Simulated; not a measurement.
Predict the output of the script below (unnamed code's Python interface).

Script `transition_k3li.py`:
```python
"""Enthalpies of two structures of K3Li under pressure."""

import csv
import warnings

import dft as az
import numpy as np


def reo3(first, second, a):
    return (
        az.Lattice.cubic(a)
        .space_group(221)
        .atom(first, (0, 0, 0))
        .atom(second, (0.5, 0, 0))
    )


def fe3al(a_site, b_site, a):
    return (
        az.Lattice.fcc(a)
        .space_group(225)
        .atom(a_site, (0, 0, 0))
        .atom(b_site, (0.5, 0.5, 0.5))
        .atom(b_site, (0.25, 0.25, 0.25))
        .primitive()
    )


def solve(name, crystal, pressure=0.0):
    calc = (
        crystal.calculation()
        .basis(20 * az.Ha)
        .scf(extra_bands=8, algorithm="direct_min")
        .functional(az.Functional.PBESOL)
        .kpoints(spacing=0.39)
        .occupations("fermi_dirac", width=0.05)
    )
    calc = calc.relax(force_tolerance=0.02, max_steps=60, cell=True, pressure=pressure)
    return calc.run(threads=1)


def volume_per_atom(outcome):
    return abs(np.linalg.det(outcome.lattice.cell_ang)) / len(outcome.lattice.sites)

warnings.simplefilter("ignore")

phases = {}
phases["ReO3"] = reo3("Li", "K", 6.66)
phases["Fe3Al"] = fe3al("Li", "K", 9.69)

# H = E + PV, with 1 eV per cubic angstrom equal to 160.2 GPa
pressures = [0, 5, 10, 20]
enthalpy, volume = {name: [] for name in phases}, {name: [] for name in phases}
for p in pressures:
    for name, crystal in phases.items():
        o = solve(name, crystal, pressure=p)
        volume[name].append(volume_per_atom(o))
        enthalpy[name].append(o.report["energy_sigma0_ev"] / len(o.lattice.sites) + p * volume[name][-1] / 160.21766)
gap = np.array(enthalpy["Fe3Al"]) - np.array(enthalpy["ReO3"])
rows = [(p, va, vb, 1000 * d) for p, va, vb, d in zip(pressures, volume["ReO3"], volume["Fe3Al"], gap)]
with open("transition.csv", "w", newline="") as handle:
    writer = csv.writer(handle)
    writer.writerow(["P (GPa)", "V ReO3 (A^3/atom)", "V Fe3Al (A^3/atom)", "H(Fe3Al) - H(ReO3) (meV/atom)"])
    writer.writerows([round(v, 4) if isinstance(v, float) else v for v in row] for row in rows)
print(open("transition.csv").read())
crossings = [p0 - g0 * (p1 - p0) / (g1 - g0) for p0, p1, g0, g1 in zip(pressures, pressures[1:], gap, gap[1:]) if g0 * g1 < 0]
print("crossing near", [round(float(p), 1) for p in crossings], "GPa") if crossings else print("no crossing in this range")
```

```console
$ python transition_k3li.py
P (GPa),V ReO3 (A^3/atom),V Fe3Al (A^3/atom),H(Fe3Al) - H(ReO3) (meV/atom)
0,88.6262,56.8658,-219.1005
5,44.5561,35.5616,-703.2941
10,34.7179,28.5734,-922.4262
20,24.4523,22.4016,-1187.6988

no crossing in this range
```

These settings explore the input space; cutoff and mesh may be short of convergence. At a fixed pressure a relaxation lowers the enthalpy F + PV, while F alone can rise. For the metals among these phases the mesh is modest: differences between phases can be off by up to 40 meV an atom. Only these two structures are compared, at zero temperature and with their symmetry kept; either may be hypothetical, and another phase may be lower than both. Differences under about 40 meV an atom lie within the error of mesh and functional. The cells are prototypes set up for this calculation and needn't exist. Run time: 3.9 min on 1 thread of Arm Neoverse V2 (shared host), peak memory 0.58 GiB.
